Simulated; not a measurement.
**PdPtSe2, before and after**

The guess for PdPtSe2 was proposed by analogy with related compounds (P-3m1, No. 164). Its size is a guess.

start.cif

```cif
data_structure
_symmetry_space_group_name_H-M 'P-3m1'
_symmetry_Int_Tables_number 164
_cell_length_a 4.0000
_cell_length_b 4.0000
_cell_length_c 6.0000
_cell_angle_alpha 90.000
_cell_angle_beta 90.000
_cell_angle_gamma 120.000
_cell_volume 83.14
loop_
_atom_site_label
_atom_site_type_symbol
_atom_site_symmetry_multiplicity
_atom_site_Wyckoff_symbol
_atom_site_fract_x
_atom_site_fract_y
_atom_site_fract_z
_atom_site_occupancy
Pd1 Pd 1 b 0.00000 0.00000 0.50000 1
Pt1 Pt 1 a 0.00000 0.00000 0.00000 1
Se1 Se 2 d 0.66667 0.33333 0.76000 1
```

These are results of an electronic-structure code, DFT PBE, scalar-relativistic, plane waves, PAW, not measurements. Cutoff 420 eV, Gaussian smearing, Γ-centred meshes. Cell and atoms relax first on a coarse mesh, the cell is then made exact in the group found at 0.06 to 0.08 Å, and last on a converged mesh; the steps can't lower the symmetry of their start. No spin polarisation.

end.cif

```cif
data_structure
_symmetry_space_group_name_H-M 'P-3m1'
_symmetry_Int_Tables_number 164
_cell_length_a 3.9140
_cell_length_b 3.9140
_cell_length_c 5.7334
_cell_angle_alpha 90.000
_cell_angle_beta 90.000
_cell_angle_gamma 120.000
_cell_volume 76.07
loop_
_atom_site_label
_atom_site_type_symbol
_atom_site_symmetry_multiplicity
_atom_site_Wyckoff_symbol
_atom_site_fract_x
_atom_site_fract_y
_atom_site_fract_z
_atom_site_occupancy
Pd1 Pd 1 b 0.00000 0.00000 0.50000 1
Pt1 Pt 1 a 0.00000 0.00000 0.00000 1
Se1 Se 2 d 0.66667 0.33333 0.76700 1
```

The symmetry stays P-3m1 (No. 164). The volume per atom shrinks by 8.5 %, from 20.8 to 19.0 Å³. The shortest distance goes from 2.72 Å (Pt–Se) to 2.63 Å (Pt–Se).

```yaml
Volume_per_atom: 19.02 Å³
Density: 10.03 g/cm³
Energy_over_the_elements: −0.19 eV/atom
Gap_on_the_12×12×6_mesh_of_the_4-atom_cell: 0 eV (a metal)
```

The zero of energy is the elements' standard structures at the same level; no fitted shifts are applied.

The last run used Gaussian smearing of 0.10 eV. Spin–orbit coupling, which can matter for Pt, is left out. The reference form of Se is held partly by dispersion forces, which this level lacks. Symmetry constrained the relaxation, so the result can be a saddle point. Another cell of the same search, in P4_2/m, lies 128 meV/atom lower, so this cell isn't the stable form at this level.

Wall times, where recorded: PBE single point (2 runs, 4 atoms), 5.3 to 5.6 s each; PBE cell relaxation (3 runs, 4 to 16 atoms), 5 s to 4.2 min each. They ran on one thread of AMD EPYC 9R45 (Zen 5). Launch command: `dft run input.yaml --threads 1 --pin off --max-ram 2560MiB --backend cpu --events-out ev --progress --plain --runs-dir out`. This isn't a like-for-like benchmark. The hosts were shared, so the times are rough. The program was a development build.
